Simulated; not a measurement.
Computed with an electronic-structure code (plane waves, PAW, 420 eV cutoff): PBE+U (U_eff = 6 eV on X's open shell), scalar-relativistic, collinear spin, 10×10×10 k-mesh, Gaussian smearing of 0.05 eV. The datasets are the program's generated set soft_2.

The calculation on XPdO2, where X is one element, gave:

```yaml
Space_group: R-3m (No. 166)
Conventional_cell: a = 3.418 Å, b = 3.418 Å, c = 18.351 Å, α = 90.00°, β = 90.00°, γ = 120.00°
Volume: 15.47 Å³/atom
Band_gap: zero (metallic)
Density_of_states_at_the_Fermi_level: about 0.3 states/(eV·atom)
Magnetic_state: ferromagnetic
Site_spin_moments: X -0.94 μB
Spin_moment_of_the_cell: -0.94 μB
Bader_charges: Pd 0.40; X 2.09; O -1.24 e
f_electrons_orthogonalised_atomic_orbitals: X 13.07
```

Sites: Pd on 3a, X on 3b, O on 6c.

**Question.** Which element is X?
A. Tm
B. Yb
C. Lu
D. Er

**Answer.** B. X is Yb, so the compound is YbPdO2.

The cell came from substitution into a structure type; whether the compound takes it is for experiment to say.

Open d and f shells can converge to several self-consistent states; this is the one that the run reached. No spin–orbit coupling, a notable omission for heavy elements. Site moments are of spin, integrated over atomic spheres.

Cost: the run behind this (4 atoms in its input, 2 SCF iterations) took 65 s on 2 threads of Arm Neoverse V2, with a peak memory of 1.5 GiB. Command: `dft run input.yaml --threads 2 --pin off --max-ram 2662MiB --backend cpu --events-out ev --progress --plain --runs-dir out`. The host was shared with other jobs. The program was a development build.
